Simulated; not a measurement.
Trial structure of Ti2C, not yet relaxed:

Space group P4/mmm (No. 123). a = 3.101 Å, b = 3.101 Å, c = 4.386 Å, α = 90.00°, β = 90.00°, γ = 90.00°
| atom | site | symmetry | x | y | z |
| --- | --- | --- | --- | --- | --- |
| Ti | 1a | 4/mmm | 0.0000 | 0.0000 | 0.0000 |
| Ti | 1d | 4/mmm | 0.5000 | 0.5000 | 0.5000 |
| C | 1b | 4/mmm | 0.0000 | 0.0000 | 0.5000 |

Level of theory: DFT PBE, scalar-relativistic, plane waves, PAW. Plane waves to 420 eV, a k mesh through Γ of 6×6×4 on the computed 3-atom cell and Gaussian smearing (0.10 eV); no spin polarisation.

Energies over the elements count from the elements' standard structures at the same level, with no fitted energy shifts.

Question: What does a single point on this coarse mesh give?

Answer: The pressure is -11.5 GPa (the mean over three directions, positive in compression), the largest force is 0.00 eV/Å (symmetry fixes the atoms), and the energy is −0.47 eV/atom against the elements. The shortest distance is 2.19 Å.

Question: Is it a good guess?

Answer: A good one: relaxing gains under 0.1 eV/atom (the start's value is from the coarse mesh, so the gain is rough) in 9 ionic steps and ends at −0.51 eV/atom on the finer mesh. The symmetry stays P4/mmm (No. 123). The volume per atom shrinks by 7.0 %, from 14.1 to 13.1 Å³. The shortest distance goes from 2.19 Å (Ti–C) to 2.10 Å (Ti–C). Conventional cell: a = 3.057 Å, c = 4.199 Å. Around Ti on its first site lie 2 C at 2.10 Å and 12 Ti at 3.01–3.06 Å; Ti on its second site is surrounded by 4 C at 2.16 Å and 12 Ti at 3.01–3.06 Å; C has 6 Ti at 2.10–2.16 Å.

The last run used a 16×16×12 mesh (in the run's order of axes) for its 3-atom cell and Gaussian smearing of 0.10 eV. The reference form of C is held partly by dispersion forces, which this level lacks. The relaxation can't lower the symmetry of the start, and the grade says only how near the guess is to its own end. Symmetry constrained the relaxation, so the result can be a saddle point.

Wall time of the runs with 3 atoms in the input, where recorded: PBE single point (2 runs), 3 to 5.2 s each; PBE cell relaxation (2 runs), 7 to 49 s each. They ran on one thread of Arm Neoverse V2. Launch command: `dft run input.yaml --threads 1 --pin off --max-ram 2048MiB --backend cpu --events-out ev --progress --plain --runs-dir out`. Each time covers all that its run computed. The hosts were shared with other jobs. The program was a development build.
